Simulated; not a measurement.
Input

```yaml
crystal:
  lattice:
    - [2.9000667314, 0.0, 0.0]
    - [0.0, 2.9000667314, 0.0]
    - [0.0, 0.0, 2.9000667314]
  atoms:
    - { symbol: Hf, position: [0.0, 0.0, 0.0] }
hamiltonian:
  xc: r2scan
  pseudopotentials:
    kind: paw
    paw:
      Hf: "pseudopotentials/Hf.paw"
basis:
  ecutwfc: 500
  fft_grid_basis: typed
kpoints:
  mp_grid: { grid: [18, 18, 18], shift: [0, 0, 0] }
magnetization:
  spin_polarized: false
scf:
  occupations: { method: fermi_dirac, width: 0.1 }
```

and its output:

```
Engine: dft, x86_64-unknown-linux-gnu
Pseudopotentials: kind: paw
Pseudopotential: Hf, paw, valence charge 26, recommended cutoff 500 eV (meta_gga) 
Functional definition: r2SCAN
  parameter k0 = 0.174
  parameter k1 = 0.065
  parameter a1 = 4.9479
  exchange = r2scan_x(k0 = k0, k1 = k1, a1 = a1)
  correlation = r2scan_c
Crystal: 1 atoms, lattice volume = 24.391 Å³
Basis set: ecut = 500 eV, 619 PW (Γ), exchange–correlation on 96×96×96 points (64 copies of the dense FFT grid, shifted against one another)
Bands: 17, of which v1, the nominal top of the filled ones, is band 13 counted from 1 (12 counted from 0)
Symmetry: 48 space group operations
Space group: Pm-3m (ITA 221), of the structure as read, at distance tolerance 2.9e-5 Å
k-points: 220 of 5832
Non-local potential: Hf, projectors of the file, l = 0: 3, l = 1: 2, l = 2: 2, l = 3: 3
PAW form: soft (Blöchl's): semilocal exchange-correlation on the pseudo side does not see the compensation charge
PAW frozen core: Hf, regenerated for the run's functional (the file was generated under x = pbe(κ = 0.804, μ = 0.2195149727645171), c = pbe(β = 0.06672455060314922))
PAW one-centre angular grid: Hf, 974 points (default); XC on 160 Gauss nodes
Initial density: superposition of atomic densities (neutral atoms: chi_scale 0, normalization atom), corrected by the library's trained network
Initial wavefunctions: pseudopotential atomic-orbital guess
Functional: x = r2scan, c = r2scan; τ floored in thin density (d = 2e-4 eV/Å³)
SCF iter   1: F=—  HF=-15731.883963 eV  |F-HF|=—  |Δ(HF+E_count)|=         —  Δρ=8.66e-3  dr2=1.56e-2  dr2_τ=1.17e-2  ethr=1.77e-3  ⟨swp⟩=4.2  Hψ=15557  notcnv=0
SCF iter   2: F=—  HF=-15731.883173 eV  |F-HF|=—  |Δ(HF+E_count)|=   7.90e-4  Δρ=2.51e-3  dr2=9.00e-4  dr2_τ=8.52e-4  ethr=6.00e-5  ⟨swp⟩=2.1  Hψ=9261  notcnv=0
SCF iter   3: F=—  HF=-15731.881715 eV  |F-HF|=—  |Δ(HF+E_count)|=   1.46e-3  Δρ=1.58e-3  dr2=2.95e-4  dr2_τ=5.72e-5  ethr=3.46e-6  ⟨swp⟩=2.0  Hψ=5719  notcnv=0
SCF iter   4: F=—  HF=-15731.881822 eV  |F-HF|=—  |Δ(HF+E_count)|=   1.06e-4  Δρ=4.61e-4  dr2=1.94e-5  dr2_τ=4.22e-6  ethr=1.13e-6  ⟨swp⟩=2.0  Hψ=6448  notcnv=0
SCF iter   5: F=—  HF=-15731.881856 eV  |F-HF|=—  |Δ(HF+E_count)|=   3.49e-5  Δρ=6.55e-5  dr2=4.32e-7  dr2_τ=1.39e-7  ethr=7.46e-8  ⟨swp⟩=2.0  Hψ=6649  notcnv=0
SCF iter   6: F=-15731.881857 eV  HF=-15731.881857 eV  |F-HF|=7.75e-9  |Δ(HF+E_count)|=   7.87e-7  Δρ=6.47e-6  dr2=5.32e-9  dr2_τ=7.93e-10  ethr=3.85e-10  ⟨swp⟩=3.0  Hψ=10433  notcnv=0
SCF 1 converged in 6 iterations: F = -15731.881857 eV  dr2 = 5.32e-9
SCF converged after 6 iterations
Free energy (F): -15731.881857 eV
Harris-Foulkes:  -15731.881857 eV  (|F-HF|=7.75e-9)
Internal energy: -15731.828385 eV  (E = F + TS)
E sigma→0 (E₀):  -15731.855121 eV
Entropy (-TS):   -0.053473 eV (-53.473 meV/atom)
Fermi energy:    17.551139 eV
--- Per-component energies (eV) ---
  E_band       = -30.709029
  E_kinetic    = 426.995194
  E_local      = -5475.987660  (includes V_loc(G=0)·N_el)
  E_nonlocal   = -1248.729189
  E_hartree    = 2563.234402
  E_xc         = -283.392946
  E_vxc        = -293.911870  (∫ρ·V_xc dr)
  E_paw        = -6952.532967  (= ΣΔE_a)
  E_vpaw       = 1419.576145  (= ΣTr[D̂ρ^β])
  E_aug_tail   = -0.000001  (compensation charges beyond the density's cutoff)
  E_vtau       = 14.880671  (kinetic-family band-sum trace: ∫τ·v_τ [+ j·A + Jᵃ·Aᵃ] dr)
  E_ewald      = -4761.736740
  E_core_change = 0.321522  (= ΣΔE_core)
  E_smearing   = -0.053473  (= −TS)
  E_closure    = 0.000000  (closes the sum)
  Σ components = -15731.881857   (vs F -15731.881857, Δ=0.00e0)
```

Launched by

```sh
dft run input.yaml --threads 1 --pin off --max-ram 3584MiB --backend cpu --events-out ev --progress --plain --runs-dir out
```

On 1 thread of Intel(R) Xeon(R) Platinum 8259CL CPU @ 2.50GHz (Skylake/Cascade Lake) (shared host) this took about 13 s of wall time and 13 s of CPU time.
